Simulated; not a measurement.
## Contact densities of RbCl against volume

```
CELL_PARAMETERS angstrom
0.00000 3.70530 3.70530
3.70530 0.00000 3.70530
3.70530 3.70530 0.00000
ATOMIC_POSITIONS crystal
Rb 0.00000 0.00000 0.00000
Cl 0.25000 0.25000 0.25000
```

Atoms are numbered in the order listed.

Conventional cell: a = 7.411 Å, b = 7.411 Å, c = 7.411 Å, α = 90.00°, β = 90.00°, γ = 90.00°. Rb (atom 1) is surrounded by 4 Cl at 3.21 Å. Cl (atom 2) is surrounded by 4 Rb at 3.21 Å.

The cell was built from the zincblende type and relaxed in the same program, and has space group F-43m; it needn't be a known or the stable phase.

Computed with an electronic-structure code, DFT, PBE, all-electron PAW with datasets made for the crystal, scalar-relativistic.

Settings: a Γ-centred 11×11×11 k mesh, Fermi–Dirac smearing of 0.05 eV, cutoff 200 eV (chosen by the program for this cell), no spin polarisation.

The contact density is the mean electron density over the nuclear volume; its changes follow the s electrons' response to bonding and compression. Changes below are taken from the unscaled cell, where it is 362043 e/Å³ at Rb1, 24118.4 e/Å³ at Cl2.

```tsv
V/V(cell)	P (GPa)	Δρ(0) Rb1 (e/Å³)	Δρ(0) Cl2 (e/Å³)
0.9600	0.5	?	?
1.0000	0.0	0.00	0.00
1.0400	-0.3	-0.30	?
```

Task: Give the missing entry: row "1.0400", column "Δρ(0) Cl2 (e/Å³)".

Result: 0.06.

Task: Give the missing entry: row "0.9600", column "Δρ(0) Cl2 (e/Å³)".

Result: -0.06.

Task: Fill in "Δρ(0) Rb1 (e/Å³)" for the row "0.9600".

Result: 0.34.

The datasets are made afresh for each cell, so very small changes are uncertain.

Cost: of two timed runs behind this (inputs of 2 atoms), the shorter took 6 s of wall time and the longer 11 s, on one thread (processor not recorded). The program was a development build.
